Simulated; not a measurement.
This Ti₃Si₂N₅ structure is the end of a relaxation. The cell was found from a structure generator's guess, not taken from experiment.

Level of theory: DFT PBE, scalar-relativistic, plane waves, PAW. Cutoff 420 eV, Γ-centred mesh, Gaussian smearing, no spin polarisation.

```cif
data_structure
_symmetry_space_group_name_H-M 'P 1'
_symmetry_Int_Tables_number 1
_cell_length_a 12.8274
_cell_length_b 12.8274
_cell_length_c 12.8274
_cell_angle_alpha 12.741
_cell_angle_beta 12.741
_cell_angle_gamma 12.741
_cell_volume 89.27
loop_
_atom_site_label
_atom_site_type_symbol
_atom_site_fract_x
_atom_site_fract_y
_atom_site_fract_z
_atom_site_occupancy
Ti1 Ti 0.00000 0.00000 0.00000 1
Ti2 Ti 0.19750 0.19750 0.19750 1
Ti3 Ti 0.80250 0.80250 0.80250 1
Si1 Si 0.40068 0.40068 0.40068 1
Si2 Si 0.59932 0.59932 0.59932 1
N1 N 0.70752 0.70752 0.70752 1
N2 N 0.29248 0.29248 0.29248 1
N3 N 0.90556 0.90556 0.90556 1
N4 N 0.50000 0.50000 0.50000 1
N5 N 0.09444 0.09444 0.09444 1
```

The zero of energy is the elements' standard structures at the same level (N₂ as a molecule); no fitted shifts are applied.

Question: What space group does it have?

Answer: R-3m (No. 166), with Ti and Si ordered on rock salt sites. Conventional cell: a = 2.846 Å, c = 38.165 Å. Ti on a site of symmetry -3m has 6 N at 2.27 Å and 6 Ti at 2.85 Å; around Ti on a site of symmetry 3m lie 3 N at 2.02 Å, 3 N at 2.28 Å and 9 Ti at 2.85–2.87 Å; Si has 6 N at 1.93–1.94 Å; N on a site of symmetry 3m is surrounded by 3 Si at 1.93 Å and 3 Ti at 2.27 Å; 2 more sites not described.

Question: How far does it lie from the elements in energy?

Answer: −1.05 eV/atom. It lies below the elements, which doesn't yet make it stable against other compounds or structures.

Question: Is it a metal?

Answer: Yes, bands cross the Fermi level on the 18×18×18 mesh.

The last run used an 18×18×18 mesh for its 10-atom cell and Gaussian smearing of 0.10 eV. A structure relaxed within its symmetry needn't be a true minimum.

Wall times with 10 atoms in the input, where recorded: PBE single point, 27 s; PBE cell relaxation (2 runs), 3.7 to 6.3 min each. They ran on 4 threads of AMD EPYC (Zen 3). Launch command: `dft run input.yaml --threads 4 --pin off --max-ram 8192MiB --backend cpu --events-out ev --progress --plain --runs-dir out`. The times give a sense of scale, and aren't a controlled comparison. The hosts were shared, so the times are rough. The program was a development build.
